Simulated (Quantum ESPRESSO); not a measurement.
# BN (F-43m): modes at Γ and the response to a field, part 2 of 4

Which modes does BN (F-43m) have at the zone centre?

Quantum ESPRESSO 7.5; DFT LDA, scalar-relativistic, plane waves, PseudoDojo norm-conserving pseudopotentials.

So far. Step 2 (A probe with smearing): A gap of 4.4 eV opens on this mesh, so the crystal is taken as an insulator; the start stands at -14 GPa. Step 4 (Ground state): The cell stands at 0.029 GPa, close enough for phonons.

## (5) Linear response at Γ

At q = 0 one unit cell holds all displacements; symmetry groups them into irreducible representations that are solved one by one. The response to a field gives ε∞ and the Born charges, which polar modes need.

File ph.in:

```
phonons
 &inputph
    prefix='x',
    outdir='./tmp',
    fildyn='g.dyn',
    tr2_ph=1.0d-18,
    epsil=.true.,
 /
0.000000000000 0.000000000000 0.000000000000
```

The run is started by

```console
$ OMP_NUM_THREADS=1 mpirun -n 4 ph.x -nk 4 -in ph.in > ph.out
```

Log:

```text
[banners, grids, parts of the stress and lines that vanish by symmetry left out]
[banner, memory and clock lines left out]
Program PHONON v.7.5

     ./tmp/x.save/

     IMPORTANT: XC functional enforced from input :
     Exchange-correlation= PW
                           (   1   4   0   0   0   0   0)
     Any further DFT definition will be discarded
     Please, verify this is what you really want

     G-vector sticks info

     Reading collected, re-writing distributed wavefunctions in ./tmp/

     Number and degeneracy of irreps per q-point
       N         xq(1)         xq(2)         xq(3)   N irreps
       1   0.000000000   0.000000000   0.000000000       2
        3   3

     Calculation of q =    0.0000000   0.0000000   0.0000000

     phonons

     bravais-lattice index     =            2
     lattice parameter (alat)  =       6.7678  a.u.
     unit-cell volume          =      77.4963 (a.u.)^3
     number of atoms/cell      =            2
     number of atomic types    =            2
     kinetic-energy cut-off    =      92.0000  Ry
     charge density cut-off    =     368.0000  Ry
     convergence threshold     =      1.0E-18
     beta                      =       0.7000
     number of iterations used =            4
     Exchange-correlation= PW
                           (   1   4   0   0   0   0   0)

     celldm(1)=    6.76779  celldm(2)=    0.00000  celldm(3)=    0.00000
     celldm(4)=    0.00000  celldm(5)=    0.00000  celldm(6)=    0.00000

     crystal axes: (cart. coord. in units of alat)
               a(1) = ( -0.5000  0.0000  0.5000 )
               a(2) = (  0.0000  0.5000  0.5000 )
               a(3) = ( -0.5000  0.5000  0.0000 )

     reciprocal axes: (cart. coord. in units 2 pi/alat)
               b(1) = ( -1.0000 -1.0000  1.0000 )
               b(2) = (  1.0000  1.0000  1.0000 )
               b(3) = ( -1.0000  1.0000 -1.0000 )

     Atoms inside the unit cell:

     Cartesian axes

     site n.  atom      mass           positions (alat units)
        1  B      10.8100   tau(    1) = (    0.00000    0.00000    0.00000  )
        2  N      14.0070   tau(    2) = (   -0.75000    0.75000    0.75000  )

     Computing dynamical matrix for
                    q = (   0.0000000   0.0000000   0.0000000 )

     25 Sym.Ops. (with q -> -q+G )

     G cutoff =  426.9550  (   9257 G-vectors)     FFT grid: ( 30, 30, 30)
     number of k points=    72
                       cart. coord. in units 2pi/alat
        k(    1) = (   0.0000000   0.0000000   0.0000000), wk =   0.0011574
        k(    2) = (  -0.0833333   0.0833333  -0.0833333), wk =   0.0092593
        k(    3) = (  -0.1666667   0.1666667  -0.1666667), wk =   0.0092593
        [... further k-points left out ...]

     PseudoPot. # 1 for B  read from file:
     ./pseudo/B.upf
     Pseudo is Norm-conserving + core correction, Zval =  3.0
     Using radial grid of 1498 points,  4 beta functions with:
                l(1) =   0
                l(2) =   0
                l(3) =   1
                l(4) =   1

     PseudoPot. # 2 for N  read from file:
     ./pseudo/N.upf
     Pseudo is Norm-conserving + core correction, Zval =  5.0
     Using radial grid of 1058 points,  4 beta functions with:
                l(1) =   0
                l(2) =   0
                l(3) =   1
                l(4) =   1

     Mode symmetry, T_d (-43m)  point group:

     Electric field:
     Dielectric constant
     Born effective charges as d Force / d E

     Atomic displacements:
     There are    2 irreducible representations

     Representation     1      3 modes -  To be done

     Representation     2      3 modes -  To be done

     Alpha used in Ewald sum =   2.8000

     Electric Fields Calculation

      iter #   1   av.it.:   6.1
      thresh= 1.000E-02 alpha_mix =  0.700 |ddv_scf|^2 =  1.819E-08

      iter #   2   av.it.:  10.8
      thresh= 1.349E-05 alpha_mix =  0.700 |ddv_scf|^2 =  1.798E-10

      iter #   3   av.it.:  11.2
      thresh= 1.341E-06 alpha_mix =  0.700 |ddv_scf|^2 =  9.536E-12

      iter #   4   av.it.:  11.3
      thresh= 3.088E-07 alpha_mix =  0.700 |ddv_scf|^2 =  3.357E-14

      iter #   5   av.it.:  10.5
      thresh= 1.832E-08 alpha_mix =  0.700 |ddv_scf|^2 =  7.869E-17

      iter #   6   av.it.:  10.9
      thresh= 8.871E-10 alpha_mix =  0.700 |ddv_scf|^2 =  5.572E-19

     End of electric fields calculation

          Dielectric constant in cartesian axis

          (       4.506765136       0.000000000      -0.000000000 )
          (       0.000000000       4.506765136       0.000000000 )
          (      -0.000000000       0.000000000       4.506765136 )

          Effective charges (d Force / dE) in cartesian axis without acoustic sum rule applied (asr)

           atom    1  B     Mean Z*:        1.87837
      Ex  (        1.87837       -0.00000       -0.00000 )
      Ey  (       -0.00000        1.87837        0.00000 )
      Ez  (       -0.00000        0.00000        1.87837 )
           atom    2  N     Mean Z*:       -1.87840
      Ex  (       -1.87840        0.00000        0.00000 )
      Ey  (        0.00000       -1.87840       -0.00000 )
      Ez  (        0.00000       -0.00000       -1.87840 )

          Effective charges Sum: Mean:       -0.00003
             -0.00003        0.00000        0.00000
              0.00000       -0.00003       -0.00000
              0.00000       -0.00000       -0.00003

          Effective charges (d Force / dE) in cartesian axis with asr applied:
           atom    1  B     Mean Z*:        1.87838
      E*x (        1.87838       -0.00000       -0.00000 )
      E*y (       -0.00000        1.87838        0.00000 )
      E*z (       -0.00000        0.00000        1.87838 )
           atom    2  N     Mean Z*:       -1.87838
      E*x (       -1.87838        0.00000        0.00000 )
      E*y (        0.00000       -1.87838       -0.00000 )
      E*z (        0.00000       -0.00000       -1.87838 )

     Representation #   1 modes #   1   2   3

     Self-consistent Calculation

      iter #   1   av.it.:   7.6
      thresh= 1.000E-02 alpha_mix =  0.700 |ddv_scf|^2 =  8.613E-07

      iter #   2   av.it.:  11.1
      thresh= 9.281E-05 alpha_mix =  0.700 |ddv_scf|^2 =  2.586E-09

      iter #   3   av.it.:  11.1
      thresh= 5.086E-06 alpha_mix =  0.700 |ddv_scf|^2 =  1.810E-10

      iter #   4   av.it.:  11.2
      thresh= 1.345E-06 alpha_mix =  0.700 |ddv_scf|^2 =  9.643E-13

      iter #   5   av.it.:  11.0
      thresh= 9.820E-08 alpha_mix =  0.700 |ddv_scf|^2 =  1.058E-14

      iter #   6   av.it.:  11.0
      thresh= 1.029E-08 alpha_mix =  0.700 |ddv_scf|^2 =  1.751E-17

      iter #   7   av.it.:  10.7
      thresh= 4.184E-10 alpha_mix =  0.700 |ddv_scf|^2 =  9.315E-19

     End of self-consistent calculation

     Convergence has been achieved

     Representation #   2 modes #   4   5   6

     Self-consistent Calculation

      iter #   1   av.it.:   6.4
      thresh= 1.000E-02 alpha_mix =  0.700 |ddv_scf|^2 =  2.639E-08

      iter #   2   av.it.:  11.0
      thresh= 1.625E-05 alpha_mix =  0.700 |ddv_scf|^2 =  5.866E-10

      iter #   3   av.it.:  10.9
      thresh= 2.422E-06 alpha_mix =  0.700 |ddv_scf|^2 =  1.133E-11

      iter #   4   av.it.:  10.9
      thresh= 3.366E-07 alpha_mix =  0.700 |ddv_scf|^2 =  2.362E-13

      iter #   5   av.it.:  10.9
      thresh= 4.860E-08 alpha_mix =  0.700 |ddv_scf|^2 =  6.257E-16

      iter #   6   av.it.:  11.6
      thresh= 2.501E-09 alpha_mix =  0.700 |ddv_scf|^2 =  1.115E-18

      iter #   7   av.it.:  10.6
      thresh= 1.056E-10 alpha_mix =  0.700 |ddv_scf|^2 =  8.313E-20

     End of self-consistent calculation

     Convergence has been achieved

     Number of q in the star =    1
     List of q in the star:
          1   0.000000000   0.000000000   0.000000000

          Dielectric constant in cartesian axis

          (       4.506765136       0.000000000      -0.000000000 )
          (       0.000000000       4.506765136       0.000000000 )
          (      -0.000000000       0.000000000       4.506765136 )

          Effective charges (d Force / dE) in cartesian axis without acoustic sum rule applied (asr)

           atom    1  B     Mean Z*:        1.87837
      Ex  (        1.87837       -0.00000       -0.00000 )
      Ey  (       -0.00000        1.87837        0.00000 )
      Ez  (       -0.00000        0.00000        1.87837 )
           atom    2  N     Mean Z*:       -1.87840
      Ex  (       -1.87840        0.00000        0.00000 )
      Ey  (        0.00000       -1.87840       -0.00000 )
      Ez  (        0.00000       -0.00000       -1.87840 )

          Effective charges Sum: Mean:       -0.00003
             -0.00003        0.00000        0.00000
              0.00000       -0.00003       -0.00000
              0.00000       -0.00000       -0.00003

          Effective charges (d Force / dE) in cartesian axis with asr applied:
           atom    1  B     Mean Z*:        1.87838
      E*x (        1.87838       -0.00000       -0.00000 )
      E*y (       -0.00000        1.87838        0.00000 )
      E*z (       -0.00000        0.00000        1.87838 )
           atom    2  N     Mean Z*:       -1.87838
      E*x (       -1.87838        0.00000        0.00000 )
      E*y (        0.00000       -1.87838       -0.00000 )
      E*z (        0.00000       -0.00000       -1.87838 )

     Diagonalizing the dynamical matrix

     q = (    0.000000000   0.000000000   0.000000000 )

 **************************************************************************
     freq (    1) =      -0.069478 [THz] =      -2.317534 [cm-1]
     freq (    2) =      -0.069478 [THz] =      -2.317534 [cm-1]
     freq (    3) =      -0.069478 [THz] =      -2.317534 [cm-1]
     freq (    4) =      32.036602 [THz] =    1068.626016 [cm-1]
     freq (    5) =      32.036602 [THz] =    1068.626016 [cm-1]
     freq (    6) =      32.036602 [THz] =    1068.626016 [cm-1]
 **************************************************************************

     Mode symmetry, T_d (-43m)  point group:

     freq (   1-   3) =         -2.3  [cm-1]   --> T_2  G_15 P_4   I+R
     freq (   4-   6) =       1068.6  [cm-1]   --> T_2  G_15 P_4   I+R
```

It took 25 s on 4 MPI ranks of Arm Neoverse V2, shared host.

Numbers from this step:

| Property | Result |
| --- | --- |
| miss of the charge sum rule | 3.00e-5 e |
| largest acoustic frequency at the zone centre before the sum rule | -2.32 cm⁻¹ |
| highest optical zone-centre mode (no LO-TO term) | 1069 cm⁻¹ |
| lowest optical zone-centre mode | 1069 cm⁻¹ |
| mean high-frequency dielectric constant | 4.507 |
| largest Born charge in size (third of the trace) | 1.878 e |

Born charge (rows field, columns displacement), before the sum rule (e), principal values of the symmetric part by kind of site:

```csv
atom,atoms with these values,low,middle,high,mean
B1,1,1.88,1.88,1.88,1.88
N2,1,-1.88,-1.88,-1.88,-1.88
```

In full for B1:

```
1.88 0.00 0.00
0.00 1.88 0.00
0.00 0.00 1.88
```

High-frequency dielectric tensor:

```
4.51 0.00 0.00
0.00 4.51 0.00
0.00 0.00 4.51
```

The acoustic modes at Γ come out as far as 2.3 cm⁻¹ from zero, where they should vanish, a small numerical error; the Born charges miss their sum rule by 3.0e-5 e, which is good.

## (6) Modes with the sum rule

A rigid shift of the crystal must cost nothing, but grids and finite bases break this; the acoustic sum rule is imposed before the matrix is diagonalised again. With Born charges the intensities follow, and the static dielectric tensor.

File dynmat.in:

```
 &input
    fildyn='g.dyn',
    asr='simple',
    fileig='dynmat.eig',
    lperm=.true.,
 /
```

The run is started by

```console
$ dynmat.x -in dynmat.in > dynmat.out
```

Log:

```text
[banner, memory and clock lines left out]
Program DYNMAT v.7.5

     Reading Dynamical Matrix from file g.dyn
     ...Force constants read
     ...epsilon and Z* read
     A direction for q was not specified:TO-LO splitting will be absent

     Polarizability (A^3 units)
     multiply by 0.461059 for Clausius-Mossotti correction
         3.204655    0.000000   -0.000000
         0.000000    3.204655    0.000000
        -0.000000    0.000000    3.204655

     IR activities are in (D/A)^2/amu units

# mode   [cm-1]    [THz]      IR
    1     -0.00   -0.0000    0.0000
    2     -0.00   -0.0000    0.0000
    3     -0.00   -0.0000    0.0000
    4   1068.63   32.0367   13.3418
    5   1068.63   32.0367   13.3418
    6   1068.63   32.0367   13.3418

Electronic dielectric permittivity tensor (relative, adimensional)
         4.506765    0.000000   -0.000000
         0.000000    4.506765    0.000000
        -0.000000    0.000000    4.506765

 ... with zone-center polar mode contributions
         6.676624    0.000000    0.000000
         0.000000    6.676624    0.000000
         0.000000    0.000000    6.676624
```

Elapsed: 0.47 s, on 1 thread.

This step gave:

```yaml
mean_static_dielectric_constant: 6.677
```

Unit eigenvectors of the mass-weighted matrix after the sum rule; no LO-TO term. The modes at Γ (shares of kinetic energy by element, %):

```csv
mode,frequency (cm⁻¹),symmetry,B %,N %
1,0.0,acoustic,44,56
2,0.0,acoustic,44,56
3,0.0,acoustic,44,56
4,1068.6,T2,56,44
5,1068.6,T2,56,44
6,1068.6,T2,56,44
```

Displacements in mode 4 (1068.6 cm⁻¹), the largest set to 1:
```
B1   0.00  1.00  0.00
N2   0.00 -0.77  0.00
```

Degenerate modes summed, no LO-TO term. Lines of the infrared spectrum (strongest = 100):

```csv
position (cm⁻¹),lines merged,label,"IR intensity, relative"
1069,3,T2,100
```

Static dielectric tensor (ions relaxed, fixed cell):

```
6.68 0.00 0.00
0.00 6.68 0.00
0.00 0.00 6.68
```

The rule moves no optical mode by more than 0.1 cm⁻¹.

## (7) The LO-TO splitting (1 0 0)

A longitudinal polar mode sets up a macroscopic field that stiffens it; the term hangs on the direction from which q goes to zero.

File dynmat.in:

```
 &input
    fildyn='g.dyn',
    asr='simple',
    fileig='dynmat.eig',
    q(1)=1.0,
    q(2)=0.0,
    q(3)=0.0,
 /
```

The run is started by

```console
$ dynmat.x -in dynmat.in > dynmat.out
```

Log:

```text
[banner, memory and clock lines left out]
Program DYNMAT v.7.5

     Reading Dynamical Matrix from file g.dyn
     ...Force constants read
     ...epsilon and Z* read

     Polarizability (A^3 units)
     multiply by 0.461059 for Clausius-Mossotti correction
         3.204655    0.000000   -0.000000
         0.000000    3.204655    0.000000
        -0.000000    0.000000    3.204655

     IR activities are in (D/A)^2/amu units

# mode   [cm-1]    [THz]      IR
    1     -0.00   -0.0000    0.0000
    2     -0.00   -0.0000    0.0000
    3      0.00    0.0000    0.0000
    4   1068.63   32.0367   13.3418
    5   1068.63   32.0367   13.3418
    6   1300.69   38.9936   13.3418
```

It took 0.47 s on 1 thread.

Numbers from this step:

| Item | Value |
| --- | --- |
| highest mode moved by the LO-TO term | 1301 cm⁻¹ |

Zone-centre frequencies as printed; negative means imaginary. Modes:

```csv
mode,frequency (cm⁻¹)
1,0
2,0
3,0
4,1069
5,1069
6,1301
```

The field moves one mode, from 1069 to 1301 cm⁻¹; the others stay.

## (8) Ground state, volume × 0.94

Bonds stiffen under compression, so frequencies follow the volume; the atoms are not relaxed anew.

File scf.in:

```
 &control
    calculation='scf',
    prefix='x',
    outdir='./tmp',
    pseudo_dir='./pseudo',
    tprnfor=.true.,
    tstress=.true.,
 /
 &system
    ibrav=2,
    celldm(1)=6.62963526,
    nat=2,
    ntyp=2,
    ecutwfc=92.0,
    occupations='fixed',
    nbnd=6,
 /
 &electrons
    conv_thr=1.0d-12,
    mixing_beta=0.7,
    electron_maxstep=100,
 /
ATOMIC_SPECIES
 B      10.8100  B.upf
 N      14.0070  N.upf
ATOMIC_POSITIONS crystal
 B      0.000000000   0.000000000   0.000000000
 N      0.750000000   0.750000000   0.750000000
K_POINTS automatic
 12 12 12 0 0 0
```

The run is started by

```console
$ OMP_NUM_THREADS=1 mpirun -n 4 pw.x -nk 4 -in scf.in > scf.out
```

Log:

```text
[banners, grids, parts of the stress and lines that vanish by symmetry left out]
[banner, memory and clock lines left out]
Program PWSCF v.7.5

[...]
kinetic-energy cutoff     =      92.0000  Ry
     charge density cutoff     =     368.0000  Ry
     scf convergence threshold =      1.0E-12
[...]
Exchange-correlation= SLA  PW   NOGX NOGC
                           (   1   4   0   0   0   0   0)
[...]
24 Sym. Ops. (no inversion) found
[...]
number of k points=    72
[...]
End of self-consistent calculation
[...]
highest occupied, lowest unoccupied level (ev):    12.3997   16.9394
!    total energy              =     -26.84779703 Ry
[...]
convergence has been achieved in  18 iterations
[...]
atom    1 type  1   force =     0.00000000    0.00000000    0.00000000
     atom    2 type  2   force =     0.00000000    0.00000000    0.00000000
     Total force =     0.000000     Total SCF correction =     0.000000
[...]
total   stress  (Ry/bohr**3)                   (kbar)     P=      277.49
[...]
XML data file, charge density, pseudopotentials, collected wavefunctions
```

It took 3.7 s on 4 MPI ranks; 15 s of CPU time.

Read from the output:

```
volume per atom   : 5.397 Å³
pressure          : 27.75 GPa
gap on the k-mesh : 4.540 eV
```

(Continued in part 3 of 4.)

[Host names and launcher messages were left out of these logs when they were recorded.]

[Logs are printed without paths, hosts, clocks, repeated set-up lines and the standing remarks that a program may print on its own settings, such as how far it seeks lower states.]

[Hosts, paths, dates, database ids (printed as entryN), source tags and the programs' standing remarks are cut or masked in the printed files.]
